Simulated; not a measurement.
# GePd2: one candidate of a structure search

Aim: relax a trial structure of GePd2 and see where it ends.

Method: DFT PBE, scalar-relativistic, plane waves, PAW.

## 1. The starting structure

It takes space group Fm-3m (No. 225, cubic). Conventional cell: a = 6.232 Å, b = 6.232 Å, c = 6.232 Å, α = 90.00°, β = 90.00°, γ = 90.00°. Around Ge (site symmetry m-3m) lie 8 Pd at 2.70 Å. Around Pd (site symmetry -43m) lie 4 Ge at 2.70 Å.

As a file:

```xyz
3
Lattice="0.0000 3.1161 3.1161 3.1161 0.0000 3.1161 3.1161 3.1161 0.0000" Properties=species:S:1:pos:R:3 pbc="T T T"
Ge    3.1161    3.1161    3.1161
Pd    1.5580    1.5580    1.5580
Pd    4.6741    4.6741    4.6741
```

Recipe of the guess: random cell by space group and Wyckoff sites (Fm-3m, No. 225). The dimensions are guesses.

## 2. The guess as it stands, on a coarse mesh

input.yaml reads:

```yaml
crystal:
  lattice:
    - [0.0, 3.11606939, 3.11606939]
    - [3.11606939, 0.0, 3.11606939]
    - [3.11606939, 3.11606939, 0.0]
  atoms:
    - { symbol: Ge, position: [0.5, 0.5, 0.5] }
    - { symbol: Pd, position: [0.25, 0.25, 0.25] }
    - { symbol: Pd, position: [0.75, 0.75, 0.75] }
basis:
  ecutwfc: 420
kpoints:
  mp_grid: { grid: [6, 6, 6] }
hamiltonian:
  xc: pbe
scf:
  occupations: { method: gaussian, width: 0.1 }
  lower_state_search: "off"
output:
  forces: true
  stress: true
  eigenvalues: true
```

The run is started by

```sh
> dft run input.yaml --threads 1 --pin off --max-ram 2560MiB --backend cpu --events-out ev --progress --plain --runs-dir out
```

What it wrote, cut to the lines that bear on the results:

```text
[...]
SCF converged after 7 iterations
Free energy (F): -18241.449750 eV
[...]
E sigma→0 (E₀):  -18241.443216 eV
Entropy (-TS):   -0.013069 eV (-4.356 meV/atom)
Fermi energy:    12.319756 eV
[...]
--- Forces (eV/Å), atoms counted from 1 ---
  atom   1  Ge     0.00000000    -0.00000000     0.00000000
  atom   2  Pd    -0.00000000     0.00000000    -0.00000000
  atom   3  Pd    -0.00000000    -0.00000000     0.00000000
[...]
--- Stress (GPa, compression-positive) ---
      -15.027034       0.000000      -0.000000
        0.000000     -15.027034       0.000000
       -0.000000       0.000000     -15.027034
  P = ⅓ Tr σ = -15.0270 GPa (-150.270 kbar)
--- Band table (eV; the first three rows and the last of 16) ---
[...]
```

It took 1.9 s on 1 thread of Arm Neoverse V2, shared host; peak memory 0.31 GiB.

From the probe: pressure -15.0 GPa, largest force 0.00 eV/Å, gap on this mesh none (metal). A cheap, loose relaxation comes first.

## 3. Rough relaxation on the coarse mesh

input.yaml: that of step 2 with these lines changed.

```diff
@@ -22 +22,6 @@
   eigenvalues: true
+relax:
+  adjacent_minimum: "off"
+  f_tol: 0.04
+  max_steps: 70
+  cell: { stress_tol: 0.4 }
```

The run is started by

```sh
> dft run input.yaml --threads 1 --pin off --max-ram 2560MiB --backend cpu --events-out ev --progress --plain --runs-dir out
```

What it wrote:

```text
Warning: RAYON_NUM_THREADS=1 ignored (pool sized by the plan → 1); use --threads N
Engine: dft, aarch64-unknown-linux-gnu
Pseudopotentials: kind: paw
Pseudopotential: Ge, paw, valence charge 14, recommended cutoff 420 eV (normal), Ge.paw
Pseudopotential: Pd, paw, valence charge 18, recommended cutoff 420 eV (normal), Pd.paw
Functional definition: PBE
  parameter kappa = 0.804
  parameter beta = 0.06672455060314922
  exchange = pbe_x(kappa = kappa, mu = beta*pi^2/3)
  correlation = pbe_c(beta = beta)
Crystal: 3 atoms, lattice volume = 60.513 Å³
Basis set: ecut = 420 eV, 1243 PW (Γ), exchange–correlation on 60×60×60 points (8 copies of the dense FFT grid, shifted against one another)
Bands: 30, of which v1, the nominal top of the filled ones, is band 25 counted from 1 (24 counted from 0)
Symmetry: 48 space group operations
Space group: Fm-3m (ITA 225), of the structure as read, at distance tolerance 3.9e-5 Å
k-points: 16 of 216
Non-local potential: Ge, projectors of the file, l = 0: 2, l = 1: 2, l = 2: 3, l = 3: 1
Non-local potential: Pd, projectors of the file, l = 0: 2, l = 1: 2, l = 2: 2, l = 3: 1
PAW form: soft (Blöchl's): semilocal exchange-correlation on the pseudo side does not see the compensation charge
PAW one-centre angular grid: Ge, 590 points (default); XC on 64 Gauss nodes
PAW one-centre angular grid: Pd, 590 points (default); XC on 64 Gauss nodes
Initial density: superposition of atomic densities (neutral atoms: chi_scale 0, normalization atom), corrected by the library's trained network
Initial wavefunctions: pseudopotential atomic-orbital guess
Functional: x = pbe(κ = 0.804, μ = 0.2195149727645171), c = pbe(β = 0.06672455060314922)
SCF iter   1: F=—  HF=-18241.451514 eV  |F-HF|=—  |Δ(HF+E_count)|=         —  Δρ=3.80e-3  dr2=1.34e-2  ethr=1.77e-3  ⟨swp⟩=5.3  Hψ=1861  notcnv=0
preconditioner: auto → LDOS  [metal: Δε(μ)=0.064 eV  Ē_g=13.602 eV  σ=0.100 eV  W_gap=0.33  n_scr=14 (ndim 8)  ℏωp=27.8 eV  f_vac=0.056  D(μ)=2.63/eV (n_scr^D=14)  β→1.0]
SCF iter   2: F=—  HF=-18241.450148 eV  |F-HF|=—  |Δ(HF+E_count)|=   1.37e-3  Δρ=1.96e-3  dr2=1.68e-3  ethr=2.69e-5  ⟨swp⟩=2.0  Hψ=771  notcnv=0
SCF iter   3: F=—  HF=-18241.449875 eV  |F-HF|=—  |Δ(HF+E_count)|=   2.73e-4  Δρ=9.79e-4  dr2=6.35e-4  ethr=3.36e-6  ⟨swp⟩=2.1  Hψ=848  notcnv=0
SCF iter   4: F=—  HF=-18241.449755 eV  |F-HF|=—  |Δ(HF+E_count)|=   1.20e-4  Δρ=3.78e-4  dr2=1.05e-4  ethr=1.27e-6  ⟨swp⟩=2.1  Hψ=740  notcnv=0
SCF iter   5: F=—  HF=-18241.449731 eV  |F-HF|=—  |Δ(HF+E_count)|=   2.40e-5  Δρ=5.50e-5  dr2=1.97e-6  ethr=2.11e-7  ⟨swp⟩=2.6  Hψ=741  notcnv=0
SCF iter   6: F=—  HF=-18241.449750 eV  |F-HF|=—  |Δ(HF+E_count)|=   1.92e-5  Δρ=8.35e-6  dr2=3.60e-8  ethr=2.00e-10  ⟨swp⟩=5.3  Hψ=2223  notcnv=0
SCF iter   7: F=-18241.449750 eV  HF=-18241.449750 eV  |F-HF|=6.98e-10  |Δ(HF+E_count)|=   1.39e-8  Δρ=1.44e-6  dr2=1.22e-9  ethr=7.20e-11  ⟨swp⟩=2.1  Hψ=1569  notcnv=0
SCF 1 converged in 7 iterations: F = -18241.449750 eV  dr2 = 1.22e-9
relax step   1: F+E_penalty+E_count = -18241.44975030 eV  Δ(F+E_penalty+E_count) = +0.000e0 eV  max|allowed force component| = 5.011e-18 eV/Å  Δτ_max = 0.0000 Å  P = -15.027 GPa  Ω = 60.513 Å³  (7 SCF iters, dr2 threshold 1.00e-7 eV, accepted)
Crystal: 3 atoms, lattice volume = 52.088 Å³
Basis set: ecut = 420 eV, 965 PW (Γ), exchange–correlation on 60×60×60 points (8 copies of the dense FFT grid, shifted against one another)
Initial density: handed on by an earlier stage of this run
Initial wavefunctions: those handed on with the density
iter 1 solved again at ethr=9.10e-4 eV; its pass at ethr=3.10e-3 eV (dr2=4.55e-1 eV) is discarded
SCF iter   1: F=—  HF=-18242.087390 eV  |F-HF|=—  |Δ(HF+E_count)|=         —  Δρ=2.44e-2  dr2=4.60e-1  ethr=9.10e-4  ⟨swp⟩=1.0  Hψ=2232  notcnv=0
preconditioner: auto → LDOS  [metal: Δε(μ)=0.122 eV  Ē_g=14.563 eV  σ=0.100 eV  W_gap=0.47  n_scr=14 (ndim 8)  ℏωp=30.0 eV  f_vac=0.038  D(μ)=1.86/eV (n_scr^D=14)  β→1.0]
SCF iter   2: F=—  HF=-18242.016619 eV  |F-HF|=—  |Δ(HF+E_count)|=   7.08e-2  Δρ=1.67e-2  dr2=1.20e-1  ethr=9.10e-4  ⟨swp⟩=2.0  Hψ=735  notcnv=0
SCF iter   3: F=—  HF=-18241.992364 eV  |F-HF|=—  |Δ(HF+E_count)|=   2.43e-2  Δρ=4.66e-3  dr2=1.27e-2  ethr=2.41e-4  ⟨swp⟩=2.1  Hψ=855  notcnv=0  defer=12
SCF iter   4: F=—  HF=-18241.989748 eV  |F-HF|=—  |Δ(HF+E_count)|=   2.62e-3  Δρ=8.13e-4  dr2=4.13e-4  ethr=2.53e-5  ⟨swp⟩=2.0  Hψ=583  notcnv=0  defer=12
SCF iter   5: F=—  HF=-18241.989681 eV  |F-HF|=—  |Δ(HF+E_count)|=   6.68e-5  Δρ=7.64e-5  dr2=2.24e-6  ethr=8.25e-7  ⟨swp⟩=2.0  Hψ=639  notcnv=0  defer=12
SCF iter   6: F=—  HF=-18241.989674 eV  |F-HF|=—  |Δ(HF+E_count)|=   6.74e-6  Δρ=2.39e-5  dr2=1.27e-7  ethr=6.00e-10  ⟨swp⟩=8.1  Hψ=2201  notcnv=0
SCF iter   7: F=-18241.989674 eV  HF=-18241.989674 eV  |F-HF|=5.16e-9  |Δ(HF+E_count)|=   3.39e-8  Δρ=5.18e-6  dr2=6.66e-9  ethr=2.54e-10  ⟨swp⟩=2.1  Hψ=1677  notcnv=0
SCF 2 converged in 7 iterations: F = -18241.989674 eV  dr2 = 6.66e-9
relax step   2: F+E_penalty+E_count = -18241.98967397 eV  Δ(F+E_penalty+E_count) = -5.399e-1 eV  max|allowed force component| = 2.332e-17 eV/Å  Δτ_max = 0.0000 Å  P = -3.299 GPa  Ω = 52.088 Å³  energy of the carried Pulay correction = +2.151e-3 eV  (7 SCF iters, dr2 threshold 3.00e-7 eV, accepted)
Crystal: 3 atoms, lattice volume = 50.127 Å³
Basis set: ecut = 420 eV, 941 PW (Γ), exchange–correlation on 60×60×60 points (8 copies of the dense FFT grid, shifted against one another)
iter 1 solved again at ethr=5.64e-5 eV; its pass at ethr=3.10e-3 eV (dr2=2.82e-2 eV) is discarded
SCF iter   1: F=—  HF=-18242.007165 eV  |F-HF|=—  |Δ(HF+E_count)|=         —  Δρ=6.19e-3  dr2=2.85e-2  ethr=5.64e-5  ⟨swp⟩=1.0  Hψ=2178  notcnv=0
preconditioner: auto → LDOS  [insulator: Δε(μ)=0.154 eV  Ē_g=14.800 eV  σ=0.100 eV  W_gap=0.66  n_scr=14 (ndim 8)  ℏωp=30.6 eV  f_vac=0.031  D(μ)=1.97/eV (n_scr^D=14)  ε∞_Penn≈5.3  β→1.0]
SCF iter   2: F=—  HF=-18242.002085 eV  |F-HF|=—  |Δ(HF+E_count)|=   5.08e-3  Δρ=3.73e-3  dr2=5.28e-3  ethr=5.64e-5  ⟨swp⟩=2.0  Hψ=698  notcnv=0
SCF iter   3: F=—  HF=-18242.001127 eV  |F-HF|=—  |Δ(HF+E_count)|=   9.58e-4  Δρ=1.37e-3  dr2=9.94e-4  ethr=1.06e-5  ⟨swp⟩=2.0  Hψ=839  notcnv=0
SCF iter   4: F=—  HF=-18242.000910 eV  |F-HF|=—  |Δ(HF+E_count)|=   2.17e-4  Δρ=3.20e-4  dr2=6.09e-5  ethr=1.99e-6  ⟨swp⟩=2.1  Hψ=595  notcnv=0
SCF iter   5: F=—  HF=-18242.000880 eV  |F-HF|=—  |Δ(HF+E_count)|=   2.99e-5  Δρ=5.28e-5  dr2=9.69e-7  ethr=1.22e-7  ⟨swp⟩=2.0  Hψ=741  notcnv=0
SCF iter   6: F=-18242.000879 eV  HF=-18242.000879 eV  |F-HF|=3.03e-9  |Δ(HF+E_count)|=   7.09e-7  Δρ=6.45e-6  dr2=7.64e-9  ethr=6.00e-10  ⟨swp⟩=5.2  Hψ=1958  notcnv=0
SCF 3 converged in 6 iterations: F = -18242.000879 eV  dr2 = 7.64e-9
relax step   3: F+E_penalty+E_count = -18242.00087942 eV  Δ(F+E_penalty+E_count) = -1.121e-2 eV  max|allowed force component| = 2.120e-17 eV/Å  Δτ_max = 0.0000 Å  P = +1.761 GPa  Ω = 50.127 Å³  energy of the carried Pulay correction = +2.699e-3 eV  (6 SCF iters, dr2 threshold 3.00e-7 eV, accepted)
Crystal: 3 atoms, lattice volume = 50.761 Å³
iter 1 solved again at ethr=6.05e-6 eV; its pass at ethr=3.10e-3 eV (dr2=3.03e-3 eV) is discarded
SCF iter   1: F=—  HF=-18242.004808 eV  |F-HF|=—  |Δ(HF+E_count)|=         —  Δρ=2.02e-3  dr2=3.13e-3  ethr=6.05e-6  ⟨swp⟩=1.6  Hψ=2201  notcnv=0
preconditioner: auto → LDOS  [insulator: Δε(μ)=0.122 eV  Ē_g=14.695 eV  σ=0.100 eV  W_gap=0.55  n_scr=14 (ndim 8)  ℏωp=30.4 eV  f_vac=0.032  D(μ)=2.10/eV (n_scr^D=14)  ε∞_Penn≈5.3  β→1.0]
SCF iter   2: F=—  HF=-18242.004227 eV  |F-HF|=—  |Δ(HF+E_count)|=   5.82e-4  Δρ=1.14e-3  dr2=4.73e-4  ethr=6.05e-6  ⟨swp⟩=2.0  Hψ=654  notcnv=0
SCF iter   3: F=—  HF=-18242.004146 eV  |F-HF|=—  |Δ(HF+E_count)|=   8.02e-5  Δρ=4.84e-4  dr2=1.23e-4  ethr=9.47e-7  ⟨swp⟩=2.0  Hψ=853  notcnv=0
SCF iter   4: F=—  HF=-18242.004119 eV  |F-HF|=—  |Δ(HF+E_count)|=   2.76e-5  Δρ=1.36e-4  dr2=1.10e-5  ethr=2.46e-7  ⟨swp⟩=2.2  Hψ=589  notcnv=0
SCF iter   5: F=-18242.004116 eV  HF=-18242.004117 eV  |F-HF|=3.18e-7  |Δ(HF+E_count)|=   2.27e-6  Δρ=2.31e-5  dr2=2.39e-7  ethr=6.00e-10  ⟨swp⟩=3.4  Hψ=2138  notcnv=0
SCF 4 converged in 5 iterations: F = -18242.004116 eV  dr2 = 2.39e-7
relax step   4: F+E_penalty+E_count = -18242.00411620 eV  Δ(F+E_penalty+E_count) = -3.237e-3 eV  max|allowed force component| = 2.005e-17 eV/Å  Δτ_max = 0.0000 Å  P = -0.011 GPa  Ω = 50.761 Å³  energy of the carried Pulay correction = +2.520e-3 eV  (5 SCF iters, dr2 threshold 3.00e-7 eV, accepted)
Initial wavefunctions: pseudopotential atomic-orbital guess (no wavefunctions were taken with the density)
iter 1 solved again at ethr=3.13e-8 eV; its pass at ethr=3.10e-3 eV (dr2=1.57e-5 eV) is discarded
SCF iter   1: F=—  HF=-18241.999927 eV  |F-HF|=—  |Δ(HF+E_count)|=         —  Δρ=4.42e-4  dr2=1.72e-5  ethr=3.13e-8  ⟨swp⟩=3.6  Hψ=3108  notcnv=0
preconditioner: auto → LDOS  [insulator: Δε(μ)=0.129 eV  Ē_g=14.700 eV  σ=0.100 eV  W_gap=0.57  n_scr=14 (ndim 8)  ℏωp=30.4 eV  f_vac=0.033  D(μ)=2.08/eV (n_scr^D=14)  ε∞_Penn≈5.3  β→1.0]
SCF iter   2: F=—  HF=-18241.999943 eV  |F-HF|=—  |Δ(HF+E_count)|=   1.60e-5  Δρ=2.21e-4  dr2=1.66e-5  ethr=3.13e-8  ⟨swp⟩=2.0  Hψ=881  notcnv=0
SCF iter   3: F=—  HF=-18241.999939 eV  |F-HF|=—  |Δ(HF+E_count)|=   4.02e-6  Δρ=5.69e-5  dr2=1.19e-6  ethr=3.13e-8  ⟨swp⟩=2.0  Hψ=852  notcnv=0
SCF iter   4: F=—  HF=-18241.999936 eV  |F-HF|=—  |Δ(HF+E_count)|=   3.69e-6  Δρ=1.71e-5  dr2=1.18e-7  ethr=2.38e-9  ⟨swp⟩=2.0  Hψ=732  notcnv=0
SCF iter   5: F=-18241.999936 eV  HF=-18241.999936 eV  |F-HF|=2.47e-10  |Δ(HF+E_count)|=   2.13e-8  Δρ=2.41e-6  dr2=1.45e-9  ethr=3.84e-12  ⟨swp⟩=3.3  Hψ=2156  notcnv=0
SCF 5 converged in 5 iterations: F = -18241.999936 eV  dr2 = 1.45e-9
relax step   5: F+E_penalty+E_count = -18241.99993551 eV  Δ(F+E_penalty+E_count) = +4.181e-3 eV  max|allowed force component| = 2.236e-17 eV/Å  Δτ_max = 0.0000 Å  P = +0.031 GPa  Ω = 50.761 Å³  stress off target by 3.13e-2 GPa  SCF on the basis re-selected at this cell (its energy is not comparable with the rows above)  (5 SCF iters)
basis re-selected at this cell: Δ(F+E_penalty+E_count) = +4.181e-3 eV, ΔP = +0.042 GPa vs the last step (what re-selecting the basis moved, of the pressure what is left beyond the Pulay correction that the steps carried, after the strain that the cell walked since its last selection, with what the two solves' SCF thresholds leave and, on support functions, any second-order correction that the steps lacked; it is no measure of the basis error at this ecutwfc). This SCF's stress stands 3.13e-2 GPa from its target on what of the cell is left free (relax.cell.stress_tol is 4.00e-1 GPa) and its largest allowed force component is 2.24e-17 eV/Å (relax.f_tol is 4.00e-2 eV/Å): within both
SCF converged after 5 iterations
Free energy (F): -18241.999936 eV
Harris-Foulkes:  -18241.999936 eV  (|F-HF|=2.47e-10)
Internal energy: -18241.989514 eV  (E = F + TS)
E sigma→0 (E₀):  -18241.994725 eV
Entropy (-TS):   -0.010421 eV (-3.474 meV/atom)
Fermi energy:    15.836127 eV
--- Per-component energies (eV) ---
  E_band       = -500.620057
  E_kinetic    = 1140.264222
  E_local      = -6378.608006  (includes V_loc(G=0)·N_el)
  E_nonlocal   = 853.549783
  E_hartree    = 2673.363830
  E_xc         = -413.299939
  E_vxc        = -488.452671  (∫ρ·V_xc dr)
  E_paw        = -9521.877020  (= ΣΔE_a)
  E_vpaw       = -974.099871  (= ΣTr[D̂ρ^β])
  E_aug_tail   = 0.000736  (compensation charges beyond the density's cutoff)
  E_ewald      = -6595.383120
  E_smearing   = -0.010421  (= −TS)
  E_closure    = -0.000000  (closes the sum)
  Σ components = -18241.999936   (vs F -18241.999936, Δ=0.00e0)
--- Forces (eV/Å), atoms counted from 1 ---
  atom   1  Ge     0.00000000    -0.00000000     0.00000000
  atom   2  Pd    -0.00000000     0.00000000    -0.00000000
  atom   3  Pd    -0.00000000    -0.00000000     0.00000000
  max |Σ_I F_I| component: 4.05e-18 eV/Å
--- Stress (GPa, compression-positive) ---
        0.031306       0.000000       0.000000
        0.000000       0.031306       0.000000
       -0.000000       0.000000       0.031306
  P = ⅓ Tr σ = 0.0313 GPa (0.313 kbar)
--- Band table (eV; the first three rows and the last of 16) ---
  k-point 0: bands = ["-69.1111", "-69.0888", "-34.8901", "-34.8901", "-34.8901", "-34.8018", "-34.8018", "-34.8018", "-9.0647", "-9.0647", "-9.0647", "-9.0411", "-9.0411", "4.7611", "10.2600", "10.2600", "10.2600", "11.0362", "11.0362", "13.6728", "13.6728", "13.6728", "14.5836", "14.5836", "18.4294", "20.3245", "20.3245", "20.3245", "21.1127", "21.1127"]
  k-point 1: bands = ["-69.1096", "-69.0903", "-34.8847", "-34.8843", "-34.8843", "-34.8085", "-34.8078", "-34.8078", "-9.0659", "-9.0649", "-9.0649", "-9.0407", "-9.0407", "5.0290", "10.2356", "10.4139", "10.4139", "11.2110", "11.2110", "13.4408", "13.5150", "13.5150", "14.2025", "14.2025", "17.4132", "19.2907", "19.6499", "19.6499", "22.1285", "22.1285"]
  k-point 2: bands = ["-69.1055", "-69.0943", "-34.8697", "-34.8684", "-34.8684", "-34.8260", "-34.8243", "-34.8243", "-9.0685", "-9.0652", "-9.0652", "-9.0398", "-9.0398", "5.6473", "10.3213", "10.8013", "10.8013", "11.7132", "11.7132", "12.9771", "13.0706", "13.0706", "13.3815", "13.3815", "14.8027", "19.1573", "19.1573", "19.5890", "22.7979", "22.7979"]
  k-point 15: bands = ["-69.1017", "-69.0980", "-34.9099", "-34.9037", "-34.8739", "-34.8200", "-34.7907", "-34.7860", "-9.0705", "-9.0669", "-9.0651", "-9.0403", "-9.0374", "6.3708", "10.1096", "11.0857", "11.4941", "11.6526", "12.1377", "12.8082", "13.0375", "13.0766", "13.1872", "13.5298", "14.3026", "15.5657", "15.6364", "21.9170", "22.1115", "24.8594"]
--- Relaxed structure (4 steps of the walk, 4 accepted, 1 SCFs on fresh bases) ---
  F+E_penalty+E_count = -18241.99993551 eV   max|allowed force component| = 2.236e-17 eV/Å   (the final SCF, on the basis selected at the relaxed cell)
  cell:  # Å, volume = 50.7610 Å³
    - [-1.9107645087735916e-34, 2.9387772476193668, 2.9387772476193668]
    - [2.9387772476193668, 5.222756330155724e-34, 2.9387772476193668]
    - [2.9387772476193668, 2.9387772476193668, -1.9362413725003242e-33]
  atoms:
    - { symbol: Ge, position: [0.5, 0.5, 0.5] }
    - { symbol: Pd, position: [0.25, 0.25, 0.25] }
    - { symbol: Pd, position: [0.75, 0.75, 0.75] }
```

It took 8.9 s on 1 thread of Arm Neoverse V2, shared host; peak memory 0.33 GiB.

The steps of the relaxation:

```csv
step,energy from step 1 (eV/cell),largest force component (eV/Å),pressure (GPa),volume (Å³)
1,0.0000,0.0000,-15.03,60.51
2,-0.5399,0.0000,-3.30,52.09
3,-0.5511,0.0000,1.76,50.13
4,-0.5544,0.0000,-0.01,50.76
5,-0.5502,0.0000,0.03,50.76
```

Step 1 is the start. Step 5 repeats the geometry before it on a plane-wave basis chosen anew for that cell, so its energy need not be comparable with the rows above.

Lengths and angles in the start's conventional setting:

|  | before | after | change |
| --- | --- | --- | --- |
| a (Å) | 6.232 | 5.878 | -5.7 % |
| b (Å) | 6.232 | 5.878 | -5.7 % |
| c (Å) | 6.232 | 5.878 | -5.7 % |
| volume (Å³/atom) | 20.17 | 16.92 | -16.1 % |
| shortest distance (Å) | 2.699 | 2.545 | -5.7 % |
| space group (0.01 Å) | Fm-3m | Fm-3m | same |

The run keeps the 48 symmetry operations of the start, so it could not have lowered the symmetry.

## 4. Spin check on a coarse mesh

input.yaml reads:

```yaml
crystal:
  lattice:
    - [0.0, 2.9387772476, 2.9387772476]
    - [2.9387772476, 0.0, 2.9387772476]
    - [2.9387772476, 2.9387772476, 0.0]
  atoms:
    - { symbol: Ge, position: [0.5, 0.5, 0.5] }
    - { symbol: Pd, position: [0.25, 0.25, 0.25], spin: 1.0 }
    - { symbol: Pd, position: [0.75, 0.75, 0.75], spin: 1.0 }
basis:
  ecutwfc: 420
kpoints:
  mp_grid: { grid: [6, 6, 6] }
hamiltonian:
  xc: pbe
scf:
  occupations: { method: gaussian, width: 0.1 }
  lower_state_search: "off"
output:
  forces: true
  stress: true
  eigenvalues: true
  populations: true
magnetization:
  spin_polarized: true
```

The run is started by

```sh
> dft run input.yaml --threads 1 --pin off --max-ram 2560MiB --backend cpu --events-out ev --progress --plain --runs-dir out
```

What it wrote, cut to the lines that bear on the results:

```text
[...]
SCF converged after 15 iterations
Magnetization: 0.0000 μB (25.0000 up, 25.0000 down)
Absolute magnetization: 0.0000 μB (∫|ρ↑−ρ↓|, with the PAW one-centre terms)
Spin contamination: 0.0000 ħ² per cell (⟨S²⟩ above its minimum at these occupations)
Per-site moments (μB) at R_I (Å): [(1.7886038151554608e-7, 1.0498354979001907), (4.670271601012878e-8, 1.049835497900191), (4.6702716057911285e-8, 1.0498354979001907)]
Free energy (F): -18241.999936 eV
[...]
E sigma→0 (E₀):  -18241.994725 eV
Entropy (-TS):   -0.010421 eV (-3.474 meV/atom)
Fermi energy:    15.836139 eV
[...]
--- Forces (eV/Å), atoms counted from 1 ---
  atom   1  Ge     0.00000000    -0.00000000     0.00000000
  atom   2  Pd     0.00000000    -0.00000000     0.00000000
  atom   3  Pd    -0.00000000    -0.00000000     0.00000000
[...]
--- Stress (GPa, compression-positive) ---
        0.031388      -0.000000       0.000000
        0.000000       0.031388      -0.000000
        0.000000      -0.000000       0.031388
  P = ⅓ Tr σ = 0.0314 GPa (0.314 kbar)
--- Band table (eV; the first three rows and the last of 32) ---
[...]
--- Löwdin populations: 3 sites ---
  site symbol       q [e]    m [muB]
     0     Ge     15.1064     0.0000
     1     Pd     17.2878     0.0000
     2     Pd     17.2878     0.0000
  spilling = 0.006361 (of n_electrons = 50.000000)
```

Wall time 4.7 s (1 thread of Arm Neoverse V2, shared host); peak memory 0.32 GiB.

Per atom:

```tsv
atom	Löwdin electrons
Ge1	15.11
Pd2	17.29
Pd3	17.29
```

The Löwdin counts miss 0.32 of the 50 electrons, which the atomic orbitals do not span, so they are no charges.

The same cell is solved with trial moments on Pd. The largest site moment that stays is 0.00 μB and the cell's total 0.00 μB. The workflow keeps spin only above 0.25 μB on a site, so the next run goes without spin.

(Continued in part 2 of 2.)
